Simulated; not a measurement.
All numbers below come from DFT PBE, scalar-relativistic, plane waves, PAW. All cells share a 420 eV cutoff and Γ-centred k meshes spaced at most about 0.3 Å⁻¹ (about 0.25 or finer for metals, 2π included). No spin polarisation.

Temperature and zero-point effects are left out.

Two relaxed structures of BaHf2O4:

A.

```
CELL_PARAMETERS angstrom
3.98381 0.00000 0.00000
0.00000 3.98381 0.00000
0.00000 0.00000 8.09258
ATOMIC_POSITIONS crystal
Ba 0.00000 0.00000 0.00000
Hf 0.50000 0.50000 0.29798
Hf 0.50000 0.50000 0.70202
O 0.00000 0.50000 0.23306
O 0.50000 0.00000 0.23306
O 0.00000 0.50000 0.76694
O 0.50000 0.00000 0.76694
```

B.

```
CELL_PARAMETERS angstrom
2.16226 -6.57244 0.00000
2.16226 6.57244 0.00000
0.00000 0.00000 3.97583
ATOMIC_POSITIONS crystal
Ba 0.00000 0.00000 0.00000
Hf 0.33224 0.66776 0.50000
Hf 0.66776 0.33224 0.50000
O 0.16938 0.83062 0.50000
O 0.36732 0.63268 0.00000
O 0.83062 0.16938 0.50000
O 0.63268 0.36732 0.00000
```

Question: Which would you expect to be lower, and how large is the difference?

Answer: B is lower, by 45 meV/atom. A has space group P4/mmm (No. 123), 18.3 Å³/atom and a gap of 0.03 eV on its mesh; B has space group Cmmm (No. 65), 16.1 Å³/atom and no gap. Counting O atoms around Ba and Hf (those within 1.25 times the shortest such distance or 1.15 times the sum of covalent radii, 1.27 where that leaves under three), A has Ba 8, Hf 4 and B has Ba 8, Hf 5. The denser one is the lower, and pressure would at first widen the difference. In A, around Ba lie 8 O at 2.74 Å and 8 Hf at 3.71 Å; around Hf lie 4 O at 2.06 Å, 1 Hf at 3.27 Å and 4 Ba at 3.71 Å; O is surrounded by 2 Hf at 2.06 Å and 2 Ba at 2.74 Å. In B, around Ba lie 4 O at 2.78 Å, 4 O at 2.98 Å and 8 Hf at 3.67 Å; Hf has 5 O at 2.04–2.16 Å, 2 Hf at 3.06 Å and 4 Ba at 3.67 Å; O on its first site has 3 Hf at 2.14–2.16 Å, 6 O at 2.98–3.03 Å and 2 Ba at 2.98 Å; 1 more site not described. Both come from invented guesses.

These runs have no spin–orbit coupling, which can matter for Hf. Cells relaxed within their symmetry can be saddle points.
